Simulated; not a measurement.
An input:

```yaml
crystal:
  lattice:
    - [14.0, 0.0, 0.0]
    - [0.0, 14.4, 0.0]
    - [0.0, 0.0, 14.8]
  atoms:
    - { symbol: Cl, position: [0.5, 0.5, 0.5], spin: 1.0 }
  symmetry: { detect: false, time_reversal: true }
hamiltonian:
  xc: revpbe
  pseudopotentials:
    kind: paw
    paw:
      Cl: "pseudopotentials/Cl.paw"
basis:
  ecutwfc: 420
  fft_grid_basis: typed
kpoints:
  mp_grid: { grid: [1, 1, 1], shift: [0, 0, 0] }
magnetization:
  spin_polarized: true
scf:
  occupations: { method: fermi_dirac, width: 0.01 }
```

Output

```
Engine: dft, aarch64-unknown-linux-gnu
Pseudopotentials: kind: paw
Pseudopotential: Cl, paw, valence charge 7, recommended cutoff 420 eV (normal) 
Functional definition: revPBE
  parameter kappa = 1.245
  parameter beta = 0.06672455060314922
  exchange = pbe_x(kappa = kappa, mu = beta*pi^2/3)
  correlation = pbe_c(beta = beta)
Crystal: 1 atoms, lattice volume = 2983.680 Å³
Basis set: ecut = 420 eV, 58327 PW (Γ)
Bands: 8, of which v1, the nominal top of the filled ones, is band 4 counted from 1 (3 counted from 0)
Symmetry: 1 space group operations
k-points: 1
Non-local potential: Cl, projectors of the file, l = 0: 2, l = 1: 2, l = 2: 2
PAW form: soft (Blöchl's): semilocal exchange-correlation on the pseudo side does not see the compensation charge
PAW frozen core: Cl, regenerated for the run's functional, and the local potential with it (the file was generated under x = pbe(κ = 0.804, μ = 0.2195149727645171), c = pbe(β = 0.06672455060314922))
PAW one-centre angular grid: Cl, 110 points (default); XC on 64 Gauss nodes
Initial density: superposition of atomic densities (neutral atoms: chi_scale 0, normalization atom)
Starting moments: Σ|m| = 1 μB on 1 of 1 site
Initial wavefunctions: pseudopotential atomic-orbital guess
Functional: x = revpbe(κ = 1.245, μ = 0.2195149727645171), c = pbe(β = 0.06672455060314922)
iter 1 solved again at ethr=4.82e-6 eV; its pass at ethr=3.10e-3 eV (dr2=3.37e-4 eV) is discarded
SCF iter   1: F=—  HF=-1080.842844 eV  |F-HF|=—  |Δ(HF+E_count)|=         —  Δρ=1.57e-4 (↑1.57e-4 ↓1.55e-4)  dr2=3.64e-4  dr2_m=5.22e-4  M=1.000 μB ∫|m|=1.000 μB  β_m=0.30  ethr=4.82e-6  ⟨swp⟩=4.0  Hψ=200  notcnv=0
spin=Collinear: Resta preconditioning applied to the charge; magnetization (m = ρ↑ − ρ↓) channel mixes plain (no charge-response kernel on spin).
SCF iter   2: F=—  HF=-1080.843172 eV  |F-HF|=—  |Δ(HF+E_count)|=   3.29e-4  Δρ=1.19e-4 (↑1.19e-4 ↓1.08e-4)  dr2=1.63e-4  dr2_m=2.82e-4  M=1.000 μB ∫|m|=1.000 μB  β_m=0.30  ethr=4.82e-6  ⟨swp⟩=6.0  Hψ=49  notcnv=0
spin-set hold released at iteration 2 (site moments show no strong build): the magnetisation degrees of freedom join the quasi-Newton model from the next iteration; the mixer history was kept
SCF iter   3: F=—  HF=-1080.843377 eV  |F-HF|=—  |Δ(HF+E_count)|=   2.05e-4  Δρ=8.08e-5 (↑8.08e-5 ↓7.09e-5)  dr2=8.53e-6  dr2_m=1.55e-4  M=1.000 μB ∫|m|=1.000 μB  β_m=0.14  ethr=2.33e-6  ⟨swp⟩=3.0  Hψ=35  notcnv=0
SCF iter   4: F=—  HF=-1080.843473 eV  |F-HF|=—  |Δ(HF+E_count)|=   9.60e-5  Δρ=5.36e-5 (↑5.36e-5 ↓4.11e-5)  dr2=7.11e-6  dr2_m=6.02e-5  M=1.000 μB ∫|m|=1.000 μB  β_m=0.50  ethr=1.22e-7  ⟨swp⟩=3.0  Hψ=39  notcnv=0
SCF iter   5: F=—  HF=-1080.843593 eV  |F-HF|=—  |Δ(HF+E_count)|=   1.19e-4  Δρ=1.28e-5 (↑1.17e-5 ↓1.28e-5)  dr2=1.47e-6  dr2_m=3.56e-6  M=1.000 μB ∫|m|=1.000 μB  β_m=0.64  ethr=1.02e-7  ⟨swp⟩=3.5  Hψ=43  notcnv=0
...
SCF iter   1: F=—  HF=-1080.953873 eV  |F-HF|=—  |Δ(HF+E_count)|=         —  Δρ=5.33e-4 (↑5.33e-4 ↓1.48e-4)  dr2=4.99e-3  dr2_m=2.19e-3  M=1.000 μB ∫|m|=1.065 μB  β_m=0.30  ethr=7.08e-5  ⟨swp⟩=5.0  Hψ=199  notcnv=0
spin=Collinear: Resta preconditioning applied to the charge; magnetization (m = ρ↑ − ρ↓) channel mixes plain (no charge-response kernel on spin).
SCF iter   2: F=—  HF=-1080.953640 eV  |F-HF|=—  |Δ(HF+E_count)|=   2.32e-4  Δρ=3.70e-4 (↑3.70e-4 ↓1.04e-4)  dr2=2.04e-3  dr2_m=1.20e-3  M=1.000 μB ∫|m|=1.066 μB  β_m=0.61  ethr=7.08e-5  ⟨swp⟩=2.0  Hψ=18  notcnv=0
SCF iter   3: F=—  HF=-1080.954131 eV  |F-HF|=—  |Δ(HF+E_count)|=   4.91e-4  Δρ=3.96e-5 (↑2.56e-5 ↓3.96e-5)  dr2=5.53e-6  dr2_m=2.85e-5  M=1.000 μB ∫|m|=1.070 μB  β_m=0.80  ethr=2.91e-5  ⟨swp⟩=2.0  Hψ=21  notcnv=0
SCF iter   4: F=—  HF=-1080.954172 eV  |F-HF|=—  |Δ(HF+E_count)|=   4.11e-5  Δρ=6.39e-6 (↑6.39e-6 ↓5.41e-6)  dr2=3.52e-6  dr2_m=2.58e-7  M=1.000 μB ∫|m|=1.071 μB  β_m=0.69  ethr=7.90e-8  ⟨swp⟩=2.5  Hψ=26  notcnv=0
SCF iter   5: F=—  HF=-1080.954172 eV  |F-HF|=—  |Δ(HF+E_count)|=   8.06e-7  Δρ=1.68e-6 (↑1.58e-6 ↓1.68e-6)  dr2=2.48e-7  dr2_m=2.39e-8  M=1.000 μB ∫|m|=1.071 μB  β_m=0.60  ethr=5.03e-8  ⟨swp⟩=2.5  Hψ=22  notcnv=0
SCF iter   6: F=—  HF=-1080.954172 eV  |F-HF|=—  |Δ(HF+E_count)|=   4.91e-8  Δρ=6.92e-7 (↑4.44e-7 ↓6.92e-7)  dr2=8.08e-9  dr2_m=5.83e-9  M=1.000 μB ∫|m|=1.071 μB  β_m=0.72  ethr=1.43e-9  ⟨swp⟩=9.0  Hψ=98  notcnv=0
SCF iter   7: F=—  HF=-1080.954172 eV  |F-HF|=—  |Δ(HF+E_count)|=   1.33e-8  Δρ=4.79e-7 (↑1.79e-7 ↓4.79e-7)  dr2=3.36e-9  dr2_m=2.47e-9  M=1.000 μB ∫|m|=1.071 μB  β_m=0.86  ethr=1.15e-10  ⟨swp⟩=5.0  Hψ=72  notcnv=0
SCF iter   8: F=—  HF=-1080.954172 eV  |F-HF|=—  |Δ(HF+E_count)|=   5.29e-9  Δρ=4.99e-7 (↑1.04e-7 ↓4.99e-7)  dr2=3.36e-9  dr2_m=2.40e-9  M=1.000 μB ∫|m|=1.071 μB  β_m=0.93  ethr=4.80e-11  ⟨swp⟩=4.0  Hψ=59  notcnv=0
SCF iter   9: F=—  HF=-1080.954172 eV  |F-HF|=—  |Δ(HF+E_count)|=   6.80e-9  Δρ=5.03e-7 (↑9.75e-8 ↓5.03e-7)  dr2=3.31e-9  dr2_m=2.43e-9  M=1.000 μB ∫|m|=1.071 μB  β_m=0.97  ethr=4.80e-11  ⟨swp⟩=3.5  Hψ=60  notcnv=0
SCF iter  10: F=—  HF=-1080.954172 eV  |F-HF|=—  |Δ(HF+E_count)|=  7.27e-10  Δρ=4.90e-7 (↑8.34e-8 ↓4.90e-7)  dr2=3.28e-9  dr2_m=2.22e-9  M=1.000 μB ∫|m|=1.071 μB  β_m=0.61  ethr=4.73e-11  ⟨swp⟩=2.5  Hψ=51  notcnv=0
SCF iter  11: F=-1080.954172 eV  HF=-1080.954172 eV  |F-HF|=5.78e-11  |Δ(HF+E_count)|=   3.75e-8  Δρ=2.51e-7 (↑2.51e-7 ↓9.63e-8)  dr2=1.17e-9  dr2_m=6.48e-10  M=1.000 μB ∫|m|=1.071 μB  ethr=4.69e-11  ⟨swp⟩=4.5  Hψ=71  notcnv=0
SCF 2 converged in 11 iterations: F = -1080.954172 eV  dr2 = 1.17e-9
iteration 11: the least curvature of the free energy that was read at this close is 0.002 (0.626 in the run's own bands): near zero (its residual is 0.001), and the free energy falls along no way that was tried (none was if the reading's last walks met no value under 0.05)
The result is that of the SCF that stage 1 started: 0.11 eV lower in free energy than the state whose close was followed first; 10 iterations were spent on what was left
SCF converged after 11 iterations
Magnetization: 1.0000 μB (4.0000 up, 3.0000 down)
Absolute magnetization: 1.0692 μB (∫|ρ↑−ρ↓|, with the PAW one-centre terms)
Spin contamination: 0.0036 ħ² per cell (⟨S²⟩ above its minimum at these occupations)
Per-site moments (μB) at R_I (Å): [(1.0000000682479913, 5.775)]
Free energy (F): -1080.954172 eV
Harris-Foulkes:  -1080.954172 eV  (|F-HF|=5.78e-11)
Internal energy: -1080.954172 eV  (E = F + TS)
E sigma→0 (E₀):  -1080.954172 eV
Fermi energy:    -7.763123 eV
--- Per-component energies (eV) ---
  E_band       = -83.730124
  E_kinetic    = 157.961627
  E_local      = -707.193551  (includes V_loc(G=0)·N_el)
  E_nonlocal   = 28.239613
  E_hartree    = 276.286292
  E_xc         = -105.454272
  E_vxc        = -119.155447  (∫ρ·V_xc dr)
  E_paw        = -661.287396  (= ΣΔE_a)
  E_vpaw       = 3.845122  (= ΣTr[D̂ρ^β])
  E_aug_tail   = 0.000090  (compensation charges beyond the density's cutoff)
  E_ewald      = -69.475424
  E_core_change = -0.031150  (= ΣΔE_core)
  E_smearing   = -0.000000  (= −TS)
  E_closure    = -0.000000  (closes the sum)
  Σ components = -1080.954172   (vs F -1080.954172, Δ=0.00e0)
--- Band table (eV) ---
  k-point 0 ↑: bands = ["-21.0899", "-9.9118", "-8.4056", "-8.4055", "-0.4317", "0.3296", "0.4737", "0.5455"]
  k-point 0 ↓: bands = ["-19.8942", "-8.0116", "-8.0115", "-7.5217", "-0.3402", "0.3652", "0.5416", "0.5542"]
```

Cost: the run behind this took 42 s on 2 threads (processor not recorded). The program was a development build.
